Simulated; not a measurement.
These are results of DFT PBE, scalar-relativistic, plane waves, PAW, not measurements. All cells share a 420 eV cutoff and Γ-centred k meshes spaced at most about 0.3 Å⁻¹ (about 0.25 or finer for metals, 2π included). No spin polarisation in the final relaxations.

All energies are static (0 K, no zero-point motion).

Two forms of Ca₃SiS were relaxed alike.

A.

```
Ca Si S
1.0
     5.51726    0.00000    0.00000
     0.00000    5.51726    0.00000
     0.00000    0.00000    5.82356
Ca Si S
3 1 1
Direct
  0.50000 0.50000 0.09975
  0.50000 0.00000 0.67141
  0.00000 0.50000 0.67141
  0.50000 0.50000 0.57565
  0.00000 0.00000 0.86299
```

B.

```
Ca Si S
1.0
     5.30879    0.00000    0.00000
     0.00000    5.19274    0.00000
    -0.26492    0.00000    5.48772
Ca Si S
3 1 1
Cartesian
  2.4659 2.5964 2.3308
  2.7432 0.0000 5.4782
  -0.1155 0.0000 2.4905
  4.9963 2.5964 0.6100
  2.5198 0.0000 2.8098
```

**Question.** Which arrangement of the elements on these sites is preferred, and by what margin?

**Answer.** B is lower, by 175 meV/atom. The two share one framework of sites and differ in which element sits where. A has space group P4mm (No. 99), 35.5 Å³/atom and no gap on its mesh; B has space group Pm (No. 6), 30.3 Å³/atom and a gap of 0.63 eV. Counting S or Si atoms around Ca (for each partner element, those within 1.25 times its shortest distance or 1.15 times the sum of covalent radii, where it is the nearest in units of that sum or under 1.3; a plus sign parts groups by distance over the sum of covalent radii; a slash parts the counts of unlike sites), A has Ca 2/4 and B has Ca 2+2. The denser one is the lower, and pressure would at first widen the difference. In A, Ca on a site of symmetry 4mm is surrounded by 1 Si at 2.77 Å and 1 Si at 3.05 Å; around Si lie 5 Ca at 2.77–2.81 Å and 1 Ca at 3.05 Å; S is surrounded by 4 Ca at 2.98 Å; 1 more site not described. In B, Ca on its first site is surrounded by 2 S at 2.64 Å, 1 Si at 3.06 Å and 1 Si at 3.27 Å; around Si lie 6 Ca at 3.06–3.33 Å; S is surrounded by 5 Ca at 2.64–2.69 Å and 1 Ca at 2.86 Å; 2 more sites not described. Both come from invented guesses.

Kohn–Sham gaps at this level usually fall short of measured ones. The zero gap of P4mm may come from the functional, which often closes small gaps. Cells relaxed within their symmetry can be saddle points.

Cost: of two of the runs behind this (PBE cell relaxation; inputs of 5 atoms), the shorter needed 56 s of wall time and the longer 67 s, on one thread of Intel Xeon Platinum 8375C (Ice Lake). Launch command: `dft run input.yaml --threads 1 --pin off --max-ram 2560MiB --backend cpu --events-out ev --progress --plain --runs-dir out`. The hosts were shared, and the program was a development build.
